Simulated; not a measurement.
Theory: DFT PBE, scalar-relativistic, plane waves, PAW. Plane waves to 420 eV, a 4×8×1 mesh through Γ for the 8-atom cell and 0.02 eV Gaussian smearing; no spin polarisation.

The zero of energy is the elements' standard structures at the same level (O₂ as a molecule); no fitted shifts are applied.

Question: Propose a candidate for a two-dimensional semiconductor made of Li and O, with a gap near 2.7 eV, a formation energy near −1.34 eV/atom and about 2.4 Å² per atom, in a cell of 8 atoms. Its symmetry should be c2/m11 (No. 18).

Answer: LiO, layer group c2/m11 (No. 18). Only a and b repeat, and vacuum parts the sheet from its images along c. Li at height 0.00 Å has 4 O at 1.91–2.01 Å; O at height 0.15 Å has 1 O at 1.53 Å.

```
Li O
1.0
     6.47919   -0.25610    0.00000
    -1.73366    2.99974    0.00000
     0.00000    0.00000   29.82934
Li O
4 4
Direct
  0.21018 0.71020 0.27316
  0.71018 0.71020 0.27317
  0.28982 0.28980 0.33027
  0.78982 0.28980 0.33027
  0.05661 0.05665 0.27824
  0.55661 0.05666 0.27824
  0.44339 0.94334 0.32520
  0.94339 0.94335 0.32520
```

| Quantity | Value |
| --- | --- |
| Area per atom | 2.37 Å² |
| Thickness between the outermost nuclei | 1.70 Å |
| Formation energy | −1.335 eV/atom |
| Gap on the 4×8×1 mesh of the 8-atom cell | 2.72 eV |

The structure comes from a generated guess, relaxed at this level; another structure or a mixture of phases may lie lower. Other answers may fit too; this one was computed.

Kohn–Sham gaps at this level usually fall short of measured ones. This cell was reached by moving the atoms of another relaxed cell at random and relaxing again, last within the group found; it had no such test of its own.

Wall time of the runs with 8 atoms in the input, where recorded: PBE single point, 10 s; PBE cell relaxation, 71 s. They ran on one thread of Arm Neoverse V2. Launch command: `dft run input.yaml --threads 1 --pin off --max-ram 2048MiB --backend cpu --events-out ev --progress --plain --runs-dir out`. This isn't a like-for-like benchmark. The hosts were shared, so the times are rough. The program was a development build.
